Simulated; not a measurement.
Computed with an electronic-structure code, DFT PBE, scalar-relativistic, plane waves, PAW. Settings: cutoff 420 eV, Γ-centred meshes spaced at most about 0.3 Å⁻¹, and about 0.25 Å⁻¹ or finer for metals (2π included), Gaussian smearing. No spin polarisation.

These are static total energies at zero pressure.

Two relaxed structures of Sn2GeO2:

A.

```
Sn Ge O
1.0
     3.84297    0.00000    0.00000
     0.00000    3.84297    0.00000
     0.00000    0.00000    6.35718
Sn Ge O
2 1 2
Direct
  0.50000 0.50000 0.80257
  0.00000 0.00000 0.42116
  0.50000 0.50000 0.23028
  0.50000 0.00000 0.65459
  0.00000 0.50000 0.65459
```

B.

```
Sn Ge O
1.0
     3.22582    0.00000    0.00000
    -1.61291    2.79364    0.00000
     0.00000    0.00000   10.54002
Sn Ge O
2 1 2
Direct
  0.33333 0.66667 0.67065
  0.33333 0.66667 0.32935
  0.66667 0.33333 0.00000
  0.66667 0.33333 0.79473
  0.66667 0.33333 0.20527
```

Task: Which form is favoured at zero pressure, and by what margin per atom?

Result: A is lower, by 68 meV/atom. A has space group P4mm (No. 99), 18.8 Å³/atom and no gap on its mesh; B has space group P-6m2 (No. 187), 19.0 Å³/atom and no gap. The shortest distance is 2.14 Å (Sn–O) in A and 2.16 Å (Ge–O) in B. In A, around Sn on its first site lie 4 O at 2.14 Å and 1 Ge at 2.72 Å; Ge is surrounded by 1 Sn at 2.72 Å and 4 Sn at 2.98 Å; O is surrounded by 2 Sn at 2.14 Å, 2 Sn at 2.43 Å and 4 O at 2.72 Å; 1 more site not described. In B, Sn has 3 O at 2.28 Å; Ge is surrounded by 2 O at 2.16 Å; O has 1 Ge at 2.16 Å and 3 Sn at 2.28 Å. Both come from invented guesses.

Weakly bound directions are ill-defined at this level, which has no dispersion term (P-6m2), and this can change margins and order among such cells. The zero gap of P-6m2 may come from the functional, which often closes small gaps. Cells relaxed within their symmetry can be saddle points.
